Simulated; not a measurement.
**BeHO2, relaxation**

input.yaml:

```yaml
crystal:
  lattice:
    - [4.647872, 0.0, 0.0]
    - [0.0, 4.131866, 0.0]
    - [0.0, 0.0, 2.826112]
  atoms:
    - { symbol: O, position: [0.616, 0.991, 0.0] }
    - { symbol: O, position: [0.116, 0.009, 0.5] }
    - { symbol: H, position: [0.492, 0.178, 0.0] }
    - { symbol: H, position: [0.992, 0.822, 0.5] }
    - { symbol: Be, position: [0.0, 0.25, 0.0] }
    - { symbol: Be, position: [0.5, 0.75, 0.5] }
    - { symbol: O, position: [0.306, 0.486, 0.0] }
    - { symbol: O, position: [0.806, 0.514, 0.5] }
  symmetry: { tolerance: 0.0003 }
kpoints:
  mp_grid: { grid: [4, 5, 7], shift: [0, 0, 0] }
magnetization:
  spin_polarized: false
scf:
  occupations: { method: fermi_dirac }
  lower_state_search: "off"
hamiltonian:
  pseudopotentials: { kind: paw }
  xc: pbe
basis:
  ecutwfc: 420
  fft_grid_basis: typed
relax:
  max_steps: 80
  cell: { p_target: 0.0 }
  f_tol: 0.03
output:
  forces: true
  stress: true
  eigenvalues: true
  bader: true
  populations: true
  elf: true
  write_potential: true
  volumetric_format: npy
  dos:
    e_range: [-12, 8]
    de: 0.05
    projected: { site_lists: { Be: [Be], H: [H], O: [O] } }
checkpoint:
  read: saved_state
```

The command:

```bash
dft run input.yaml --threads 2 --pin off --max-ram 2560MiB --backend cpu --events-out ev --progress --plain --runs-dir out
```

Origin of the cell: a known structure type with other elements, at an estimated volume, so it need not be a known compound.

The smearing width isn't typed, so it takes its default of 0.1 eV.

The saved state is a converged single point of the same cell.

Excerpt of the output:

```
SCF iter   1: F=—  HF=-2485.928710 eV  Δρ=3.18e-3  dr2=4.58e-4
SCF iter   2: F=—  HF=-2485.933549 eV  Δρ=1.60e-3  dr2=1.15e-4
SCF iter   3: F=—  HF=-2485.935403 eV  Δρ=1.08e-4  dr2=2.40e-6
SCF iter   4: F=—  HF=-2485.935415 eV  Δρ=2.84e-5  dr2=3.04e-7
SCF iter   5: F=-2485.935416 eV  HF=-2485.935416 eV  Δρ=5.31e-6  dr2=1.56e-8
SCF iter   6: F=-2485.935416 eV  HF=-2485.935416 eV  Δρ=1.65e-6  dr2=1.51e-9
relax step   1: F+E_penalty+E_count = -2485.935416 eV  Δ(F+E_penalty+E_count) = +0.000e0 eV  max|allowed force component| = 1.882e0 eV/Å  Δτ_max = 0.0000 Å  P = -4.480 GPa  Ω = 54.274 Å³  (6 […]
relax step   2: F+E_penalty+E_count = -2486.276953 eV  Δ(F+E_penalty+E_count) = -3.415e-1 eV  max|allowed force component| = 9.213e-1 eV/Å  Δτ_max = 0.0611 Å  P = -3.173 GPa  Ω = 51.842 Å³  e […]
relax step   3: F+E_penalty+E_count = -2486.373515 eV  Δ(F+E_penalty+E_count) = -9.656e-2 eV  max|allowed force component| = 3.169e-1 eV/Å  Δτ_max = 0.0378 Å  P = +1.157 GPa  Ω = 49.901 Å³  e […]
relax step   4: F+E_penalty+E_count = -2486.459024 eV  Δ(F+E_penalty+E_count) = -8.551e-2 eV  max|allowed force component| = 3.716e-1 eV/Å  Δτ_max = 0.0949 Å  P = +1.757 GPa  Ω = 50.895 Å³  e […]
relax step   5: F+E_penalty+E_count = -2486.623143 eV  Δ(F+E_penalty+E_count) = -1.641e-1 eV  max|allowed force component| = 5.875e-1 eV/Å  Δτ_max = 0.1911 Å  P = +3.511 GPa  Ω = 53.258 Å³  e […]
relax step   6: F+E_penalty+E_count = -2486.753344 eV  Δ(F+E_penalty+E_count) = -1.302e-1 eV  max|allowed force component| = 4.740e-1 eV/Å  Δτ_max = 0.1922 Å  P = +0.481 GPa  Ω = 57.858 Å³  e […]
relax step   7: F+E_penalty+E_count = -2486.960716 eV  Δ(F+E_penalty+E_count) = -2.074e-1 eV  max|allowed force component| = 3.209e-1 eV/Å  Δτ_max = 0.1923 Å  P = -0.932 GPa  Ω = 58.050 Å³  e […]
relax step   8: F+E_penalty+E_count = -2487.040378 eV  Δ(F+E_penalty+E_count) = -7.966e-2 eV  max|allowed force component| = 4.154e-1 eV/Å  Δτ_max = 0.1515 Å  P = -0.289 GPa  Ω = 56.825 Å³  e […]
relax step   9: F+E_penalty+E_count = -2487.088315 eV  Δ(F+E_penalty+E_count) = -4.794e-2 eV  max|allowed force component| = 3.488e-1 eV/Å  Δτ_max = 0.0639 Å  P = -0.483 GPa  Ω = 56.335 Å³  e […]
relax step  10: F+E_penalty+E_count = -2487.063157 eV  Δ(F+E_penalty+E_count) = +2.516e-2 eV  max|allowed force component| = 4.720e-1 eV/Å  Δτ_max = 0.0952 Å  P = +1.077 GPa  Ω = 56.641 Å³  e […]
relax step  11: F+E_penalty+E_count = -2487.099026 eV  Δ(F+E_penalty+E_count) = -1.071e-2 eV  max|allowed force component| = 2.865e-1 eV/Å  Δτ_max = 0.0412 Å  P = +1.305 GPa  Ω = 56.518 Å³  e […]
relax step  12: F+E_penalty+E_count = -2487.110217 eV  Δ(F+E_penalty+E_count) = -1.119e-2 eV  max|allowed force component| = 1.431e-1 eV/Å  Δτ_max = 0.0577 Å  P = +0.582 GPa  Ω = 56.828 Å³  e […]
[… 6 lines left out …]
relax step  19: F+E_penalty+E_count = -2487.440081 eV  Δ(F+E_penalty+E_count) = -1.086e-1 eV  max|allowed force component| = 1.677e-1 eV/Å  Δτ_max = 0.0509 Å  P = +0.591 GPa  Ω = 55.066 Å³  e […]
relax step  20: F+E_penalty+E_count = -2487.434652 eV  Δ(F+E_penalty+E_count) = +5.429e-3 eV  max|allowed force component| = 1.202e-1 eV/Å  Δτ_max = 0.0176 Å  P = -0.546 GPa  Ω = 55.958 Å³  e […]
relax step  21: F+E_penalty+E_count = -2487.442314 eV  Δ(F+E_penalty+E_count) = -7.663e-3 eV  max|allowed force component| = 2.488e-2 eV/Å  Δτ_max = 0.0173 Å  P = +0.018 GPa  Ω = 55.413 Å³  e […]
relax step  22: F+E_penalty+E_count = -2487.442912 eV  Δ(F+E_penalty+E_count) = -5.977e-4 eV  max|allowed force component| = 1.219e-2 eV/Å  Δτ_max = 0.0059 Å  P = -0.064 GPa  Ω = 55.396 Å³  e […]
relax step  23: F+E_penalty+E_count = -2487.443136 eV  Δ(F+E_penalty+E_count) = -2.236e-4 eV  max|allowed force component| = 3.896e-3 eV/Å  Δτ_max = 0.0026 Å  P = +0.002 GPa  Ω = 55.365 Å³  e […]
relax step  24: F+E_penalty+E_count = -2487.470622 eV  Δ(F+E_penalty+E_count) = -2.749e-2 eV  max|allowed force component| = 1.183e-2 eV/Å  Δτ_max = 0.0000 Å  P = +0.584 GPa  Ω = 55.365 Å³  stress off target by 1.81e0 GPa […]
relax step  25: F+E_penalty+E_count = -2487.471505 eV  Δ(F+E_penalty+E_count) = -8.838e-4 eV  max|allowed force component| = 1.385e-2 eV/Å  Δτ_max = 0.0071 Å  P = +0.259 GPa  Ω = 55.746 Å³  e […]
relax step  26: F+E_penalty+E_count = -2487.470321 eV  Δ(F+E_penalty+E_count) = +1.184e-3 eV  max|allowed force component| = 2.500e-3 eV/Å  Δτ_max = 0.0038 Å  P = -0.024 GPa  Ω = 55.974 Å³  e […]
relax step  27: F+E_penalty+E_count = -2487.470280 eV  Δ(F+E_penalty+E_count) = +4.130e-5 eV  max|allowed force component| = 2.217e-3 eV/Å  Δτ_max = 0.0013 Å  P = +0.005 GPa  Ω = 55.983 Å³  e […]
relax step  28: F+E_penalty+E_count = -2487.473801 eV  Δ(F+E_penalty+E_count) = -3.521e-3 eV  max|allowed force component| = 2.341e-3 eV/Å  Δτ_max = 0.0000 Å  P = +0.018 GPa  Ω = 55.983 Å³  stress off target by 9.72e-2 GPa […]
relax step  29: F+E_penalty+E_count = -2487.473645 eV  Δ(F+E_penalty+E_count) = +1.557e-4 eV  max|allowed force component| = 1.057e-3 eV/Å  Δτ_max = 0.0007 Å  P = -0.001 GPa  Ω = 56.015 Å³  e […]
relax step  30: F+E_penalty+E_count = -2487.473802 eV  Δ(F+E_penalty+E_count) = -1.569e-4 eV  max|allowed force component| = 1.055e-3 eV/Å  Δτ_max = 0.0000 Å  P = -0.001 GPa  Ω = 56.015 Å³  stress off target by 6.33e-3 GPa […]
SCF 30 converged in 8 iterations: F = -2487.473802 eV  dr2 = 8.79e-14
basis re-selected at this cell: Δ(F+E_penalty+E_count) = -1.569e-4 eV, ΔP = +0.001 GPa vs the last step (what re-selecting the basis moved, of the pressure what is left beyond the Pulay corre […]
SCF converged after 8 iterations
Free energy (F): -2487.473802 eV
Harris-Foulkes:  -2487.473802 eV  (|F-HF|=9.09e-13)
Internal energy: -2487.405839 eV  (E = F + TS)
E sigma→0 (E₀):  -2487.439820 eV
Entropy (-TS):   -0.067963 eV (-8.495 meV/atom)
Fermi energy:    4.308920 eV
--- Per-component energies (eV) ---
  E_band       = -97.423567
  E_kinetic    = 766.841483
  E_local      = -1470.694973  (includes V_loc(G=0)·N_el)
  E_nonlocal   = 205.213308
  E_hartree    = 492.975700
  E_xc         = -350.347324
  E_vxc        = -438.407502  (∫ρ·V_xc dr)
  E_paw        = -751.888176  (= ΣΔE_a)
  E_vpaw       = -146.334557  (= ΣTr[D̂ρ^β])
  E_aug_tail   = 0.007281  (compensation charges beyond the density's cutoff)
  E_ewald      = -1379.513138
  E_smearing   = -0.067963  (= −TS)
  Σ components = -2487.473802   (vs F -2487.473802, Δ=0.00e0)
--- Forces (eV/Å), atoms counted from 1 ---
  atom   1  O      0.000102    -0.000381     0.000000
  atom   2  O      0.000102     0.000381     0.000000
  atom   3  H      0.000192    -0.000611     0.000000
  atom   4  H      0.000192     0.000611     0.000000
  atom   5  Be    -0.000370     0.001055    -0.000000
  atom   6  Be    -0.000370    -0.001055    -0.000000
  atom   7  O      0.000050    -0.000353    -0.000000
  atom   8  O      0.000050     0.000353     0.000000
  max |Σ_I F_I| component: 5.01e-5 eV/Å
--- Stress (GPa, compression-positive) ---
       -0.002344      -0.000000       0.000000
       -0.000000       0.006326      -0.000000
        0.000000      -0.000000      -0.006213
  P = ⅓ Tr σ = -0.0007 GPa (-0.007 kbar)
--- Relaxed structure (27 steps of the walk, 25 accepted, 3 SCFs on fresh bases) ---
  F+E_penalty+E_count = -2487.473802 eV   max|allowed force component| = 1.055e-3 eV/Å   (the final SCF, on the basis selected at the relaxed cell)
  cell:  # Å, volume = 56.0146 Å³
    - [4.614850, -2.318e-17, 0.0]
    - [-2.061e-17, 4.532504, 0.0]
    - [0.0, 0.0, 2.677969]
  atoms:
    - { symbol: O, position: [0.531876, 0.879197, 0.0] }
    - { symbol: O, position: [0.031876, 0.120803, 0.5] }
    - { symbol: H, position: [0.327047, -0.061779, 0.0] }
    - { symbol: H, position: [0.827047, 1.061779, 0.5] }
    - { symbol: Be, position: [0.099224, 0.401506, 0.0] }
    - { symbol: Be, position: [0.599224, 0.598494, 0.5] }
    - { symbol: O, position: [0.455854, 0.424634, 0.0] }
    - { symbol: O, position: [0.955854, 0.575366, 0.5] }
--- Löwdin populations: 8 sites ---
  site symbol       q [e]
     0      O      6.6951
     1      O      6.6951
     2      H      0.6197
     3      H      0.6197
     4     Be      0.4234
     5     Be      0.4234
     6      O      7.0070
     7      O      7.0070
  spilling = 0.016986 (of n_electrons = 30.000000)
--- Bader charges: 8 sites ---
  site symbol  charge [e]  shift [e]
     0      O     -1.0707     0.0022
     1      O     -1.0708     0.0022
     2      H      0.6032     0.0022
     3      H      0.6032     0.0022
     4     Be      1.7417     0.0002
     5     Be      1.7417     0.0002
     6      O     -1.2742     0.0002
     7      O     -1.2742     0.0002
  estimated error of the sums over rays = 3.9e-4 e
```

Before:

Space group Pmn2_1 (No. 31); the run's cell has a = 4.648 Å, b = 4.132 Å, c = 2.826 Å, α = 90.00°, β = 90.00°, γ = 90.00°. Shortest distances: H–O 0.96 Å, Be–O 1.72 Å, Be–H 2.26 Å, O–O 2.50 Å, H–H 2.83 Å, Be–Be 2.83 Å.

After:

Space group Pmn2_1 (No. 31); the run's cell has a = 4.615 Å, b = 4.533 Å, c = 2.678 Å, α = 90.00°, β = 90.00°, γ = 90.00°. Shortest distances: H–O 0.98 Å, Be–O 1.65 Å, O–O 2.09 Å, Be–H 2.35 Å, H–H 2.68 Å, Be–Be 2.68 Å.

```
Free energy lowered by                                                                 : 192.3 meV/atom
Volume change                                                                          : 3.21 %
Final pressure                                                                         : 0.00 GPa
Relaxation steps listed                                                                : 30
Formation energy (elements under the same functional, gases as molecules, uncorrected) : -1.286 eV/atom
```

Caveats: no spin, though holes on the anions or broken bonds may carry moments; the k mesh is coarse if the cell is a metal; the relaxation held the start's symmetry, so the end may be a saddle point.

The run took 2 min on 2 threads of Intel(R) Xeon(R) Platinum 8375C CPU @ 2.90GHz (Ice Lake) (shared host), peak memory 0.44 GiB, from a saved density.
